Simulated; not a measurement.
# Gradients and hyperfine constants around a point defect in ZrO2 with Cr replacing Zr

Defect: Cr replacing Zr, cell charge -1, 24 atoms; a supercell of ZrO2 (fluorite type, Fm-3m) built from a COD entry, with the ions relaxed around the defect (PBE).

```cif
data_Zr7CrO16
_symmetry_space_group_name_H-M 'Immm'
_symmetry_Int_Tables_number 71
_cell_length_a 7.1701
_cell_length_b 7.1701
_cell_length_c 10.1400
_cell_angle_alpha 90.000
_cell_angle_beta 90.000
_cell_angle_gamma 90.000
loop_
_atom_site_label
_atom_site_type_symbol
_atom_site_symmetry_multiplicity
_atom_site_Wyckoff_symbol
_atom_site_fract_x
_atom_site_fract_y
_atom_site_fract_z
Cr Cr 2 a 0.0000 0.0000 0.0000
Zr2 Zr 2 b 0.5000 0.0000 0.0000
Zr3 Zr 8 k 0.2499 0.7500 0.2500
Zr7 Zr 2 d 0.5000 0.0000 0.5000
Zr8 Zr 2 c 0.9999 0.0000 0.5000
O9 O 8 m 0.2381 0.0000 0.1221
O11 O 8 l 0.4999 0.7615 0.3718
O12 O 8 l 0.9999 0.7448 0.3760
O15 O 8 m 0.7571 0.0000 0.6251
```

One atom of each set is listed; the run and its k-mesh use a cell of 24 atoms with edges of 7.17, 7.17, 7.17 Å.

Computed with an electronic-structure code: DFT, r2SCAN, plane waves and PAW, scalar-relativistic, collinear spin, 500 eV cutoff, Γ-centred 3×3×3 k-points, Fermi–Dirac smearing 0.01 eV, cell charge -1. Start moments as typed (μB): 3 on each Cr, none on the rest.

C_Q = eQV_zz/h, which is 24.18 MHz for Q = 1 b and V_zz = 10²¹ V/m²; η = (V_xx − V_yy)/V_zz.

Moments used: Q(53Cr) = -150.0 mb; Q(17O) = -25.58 mb; Q(91Zr) = -176.0 mb.

A_iso = (2μ₀/3) g_e μB g_N μN ρ_s(0)/(2S h), the Fermi-contact part, from the all-electron spin density at the nucleus; none is given for heavy atoms that carry spin.

Problem. What gradients do the nuclei at and around the defect feel?

Solution. The cell carries 3 unpaired electrons (S = 3/2).

```json
{"site": "Cr", "atoms alike": "1", "distance (Å)": "0.00", "V_zz (10²¹ V/m²)": "-5.75", "η": "0.15", "C_Q (MHz)": "20.9", "m (μB)": "2.60", "A_iso (MHz)": "29.8 (53Cr)"}
{"site": "O9", "atoms alike": "4", "distance (Å)": "2.11", "V_zz (10²¹ V/m²)": "2.99", "η": "0.01", "C_Q (MHz)": "-1.85", "m (μB)": "-0.02", "A_iso (MHz)": "1.4 (17O)"}
{"site": "O11", "atoms alike": "4", "distance (Å)": "2.28", "V_zz (10²¹ V/m²)": "0.91", "η": "0.43", "C_Q (MHz)": "-0.562", "m (μB)": "0.01", "A_iso (MHz)": "-8.3 (17O)"}
{"site": "Zr3", "atoms alike": "4", "distance (Å)": "3.58", "V_zz (10²¹ V/m²)": "-3.21", "η": "0.26", "C_Q (MHz)": "13.7", "m (μB)": "0.01", "A_iso (MHz)": "-2.0 (91Zr)"}
{"site": "Zr2", "atoms alike": "1", "distance (Å)": "3.58", "V_zz (10²¹ V/m²)": "-4.78", "η": "0.31", "C_Q (MHz)": "20.3", "m (μB)": "0.00", "A_iso (MHz)": "-3.8 (91Zr)"}
{"site": "Zr7", "atoms alike": "1", "distance (Å)": "3.59", "V_zz (10²¹ V/m²)": "7.78", "η": "0.55", "C_Q (MHz)": "-33.1", "m (μB)": "0.00", "A_iso (MHz)": "-1.0 (91Zr)"}
{"site": "O12", "atoms alike": "4", "distance (Å)": "4.18", "V_zz (10²¹ V/m²)": "-0.53", "η": "0.91", "C_Q (MHz)": "0.327", "m (μB)": "0.00", "A_iso (MHz)": "0.1 (17O)"}
{"site": "Zr8", "atoms alike": "1", "distance (Å)": "5.07", "V_zz (10²¹ V/m²)": "4.75", "η": "0.80", "C_Q (MHz)": "-20.2", "m (μB)": "0.00", "A_iso (MHz)": "0.4 (91Zr)"}
```

The nearest sites are listed, then the nearest (where missing) and the farthest of each element: 8 of 9 sites, with |V_zz| up to 0.36 on the others.

In the pure host every site is cubic and has no gradient, so all of these come from the defect and its images.

The impurity has 8 O at 2.11–2.28 Å.

The defect repeats with the cell of 24 atoms, so it feels its images. Zr3, Zr2, Zr7, O12 and Zr8 lie about as near to a second image as to the first, so V_zz and η there (zeros too) aren't those beside a lone defect. This high-symmetry form of ZrO2 is unstable when cold, to shifts of the oxygen columns, towards the tetragonal form. The symmetry of the cell holds that distortion back, wholly or in part, and it would change the field gradients, the more the larger the distortion. A uniform background compensates the cell's charge. The program didn't check the stability of this electronic state in full, so a lower one may lie near. Without spin–orbit coupling (the program notes it for Zr) the gradients can shift by some per cent, and by up to a factor of two as the program warns. Where η is near 1 the sign of V_zz means little. Semilocal functionals spread defect spins too far and underestimate core polarisation. Measured constants also hold orbital terms, which on transition-metal ions can be as large as the contact part and opposite in sign.

Cost: a run of the calculation behind this (24 atoms in its input) needed 65 s of wall time on 4 threads of Arm Neoverse V2, with a peak memory of 1.9 GiB. Launch command: `dft run input.yaml --threads 4 --pin off --max-ram 8192MiB --backend cpu --events-out ev --progress --plain --runs-dir out`. The machine was shared, so the time is rough. The program was a development build.
